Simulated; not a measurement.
# Structure search for Hf2Bi2O

Method: DFT PBE, scalar-relativistic, plane waves, PAW. Settings: cutoff 420 eV, Γ-centred meshes spaced at most about 0.3 Å⁻¹, and about 0.25 Å⁻¹ or finer for metals (2π included), Gaussian smearing. No spin polarisation.

Formation energies are uncorrected and refer to the elements' standard structures at the same level (O₂ as a molecule).

All energies are static (0 K, no zero-point motion). Only the structures computed here compete, so a lower one can exist. Spin–orbit coupling, which can matter for Bi and Hf, is left out.

Invented guesses were relaxed alike, and ends that match in structure were merged. ΔE counts from the first row. Coordination counts Bi or Hf atoms around O (for each partner element, those within 1.25 times its shortest distance or 1.15 times the sum of covalent radii, where it is the nearest in units of that sum or under 1.3; a plus sign parts groups by distance over the sum of covalent radii; the shortest distance is added where it exceeds 1.18 times the sum of covalent radii). The ends were matched against large subsets of the Crystallography Open Database and the Materials Project, so a missing match doesn't prove that a structure is unreported.

```
#            reached from  type and space group  atoms  Å³/atom    coordination  ΔE (meV/atom)  gap on mesh (eV)  in databases
1    YAl2Si2 type (P-3m1)       P-3m1 (No. 164)      5     22.7             O 6              0              0.00      no match
2             random cell      P4/mmm (No. 123)      5     22.0           O 2+4            368              0.00      no match
3             random cell      P6/mmm (No. 191)      5     32.9             O 2            570              0.00      no match
4  SmSi2Pd2 type (I4/mmm)      I4/mmm (No. 139)      5     25.8             O 2           1206              0.00      no match
5    La2Cu2I type (P-6m2)       P-6m2 (No. 187)      5     25.5  O 2 from 2.7 Å           1397              0.00      no match
```

The lowest: Space group P-3m1 (No. 164), trigonal, a = 3.478 Å, c = 10.837 Å. Hf is surrounded by 3 O at 2.31 Å, 3 Hf at 3.03 Å, 3 Bi at 3.11 Å and 6 Hf at 3.48 Å; Bi has 3 Hf at 3.11 Å and 6 Bi at 3.48 Å; around O lie 6 Hf at 2.31 Å. Its energy over the elements is −0.87 eV/atom. A negative formation energy is needed for stability but isn't enough: competing phases decide. An observed structure of this formula, if there is one, may be missing.

```
CELL_PARAMETERS angstrom
3.47821 0.00000 0.00000
-1.73910 3.01221 0.00000
0.00000 0.00000 10.83675
ATOMIC_POSITIONS crystal
Hf 0.33333 0.66667 0.89521
Hf 0.66667 0.33333 0.10479
Bi 0.33333 0.66667 0.32441
Bi 0.66667 0.33333 0.67559
O 0.00000 0.00000 0.00000
```

The second: Space group P4/mmm (No. 123), tetragonal, a = 3.783 Å, c = 7.685 Å. Around Hf lie 1 O at 2.01 Å, 8 Bi at 3.24–3.35 Å and 5 Hf at 3.66–3.78 Å; around Bi on its first site lie 4 O at 2.67 Å, 8 Hf at 3.35 Å and 6 Bi at 3.78–3.84 Å; around Bi on its second site lie 8 Hf at 3.24 Å and 6 Bi at 3.78–3.84 Å; O is surrounded by 2 Hf at 2.01 Å and 4 Bi at 2.67 Å. Counting Bi or Hf atoms around O, the first has O 6 and the second has O 2+4. Cells relaxed within their symmetry can be saddle points.

```xyz
5
Lattice="3.7827 0.0000 0.0000 0.0000 3.7827 0.0000 0.0000 0.0000 7.6853" Properties=species:S:1:pos:R:3 pbc="T T T"
Hf    0.0000    0.0000    2.0133
Hf    0.0000    0.0000    5.6719
Bi    1.8913    1.8913    0.0000
Bi    1.8913    1.8913    3.8426
O     0.0000    0.0000    0.0000
```

Some types were kept out of the candidates beforehand, so the set may lack a known form.
